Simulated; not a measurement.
Theory: DFT PBE, scalar-relativistic, plane waves, PAW. Settings: cutoff 420 eV, Γ-centred meshes spaced at most about 0.3 Å⁻¹, and about 0.25 Å⁻¹ or finer for metals (2π included), Gaussian smearing. No spin polarisation.

All energies are static (0 K, no zero-point motion).

Two forms of Al4NiPt3 were relaxed alike.

A.

```cif
data_structure
_symmetry_space_group_name_H-M 'P4/mmm'
_symmetry_Int_Tables_number 123
_cell_length_a 6.0305
_cell_length_b 6.0305
_cell_length_c 3.1074
_cell_angle_alpha 90.000
_cell_angle_beta 90.000
_cell_angle_gamma 90.000
_cell_volume 113.01
loop_
_atom_site_label
_atom_site_type_symbol
_atom_site_symmetry_multiplicity
_atom_site_Wyckoff_symbol
_atom_site_fract_x
_atom_site_fract_y
_atom_site_fract_z
_atom_site_occupancy
Al1 Al 4 j 0.24040 0.75960 0.00000 1
Ni1 Ni 1 b 0.00000 0.00000 0.50000 1
Pt1 Pt 2 e 0.00000 0.50000 0.50000 1
Pt2 Pt 1 d 0.50000 0.50000 0.50000 1
```

B.

```cif
data_structure
_symmetry_space_group_name_H-M 'Im-3m'
_symmetry_Int_Tables_number 229
_cell_length_a 6.1009
_cell_length_b 6.1009
_cell_length_c 6.1009
_cell_angle_alpha 90.000
_cell_angle_beta 90.000
_cell_angle_gamma 90.000
_cell_volume 227.08
loop_
_atom_site_label
_atom_site_type_symbol
_atom_site_symmetry_multiplicity
_atom_site_Wyckoff_symbol
_atom_site_fract_x
_atom_site_fract_y
_atom_site_fract_z
_atom_site_occupancy
Al1 Al 8 c 0.25000 0.25000 0.25000 1
Ni1 Ni 2 a 0.00000 0.00000 0.00000 1
Pt1 Pt 6 b 0.00000 0.50000 0.00000 1
```

Task: Which would you expect to be lower, and how large is the difference?

Result: A is lower, by 7 meV/atom. A has space group P4/mmm (No. 123), 14.1 Å³/atom and no gap on its mesh; B has space group Im-3m (No. 229), 14.2 Å³/atom and no gap. Counting all near atoms (those within 1.25 times the shortest distance at each site; a plus sign parts nearer from farther groups), A has Al 14, Ni 8+6, Pt 8+6 and B has Al 8+6, Ni 8+6, Pt 8+6. Both come from invented guesses. Shaken at random and relaxed again, B came back.

The k mesh leaves some 4 meV/atom of noise in the energy of each metallic cell. These runs have no spin–orbit coupling, which can matter for Pt. Cells without such a test can be saddle points.
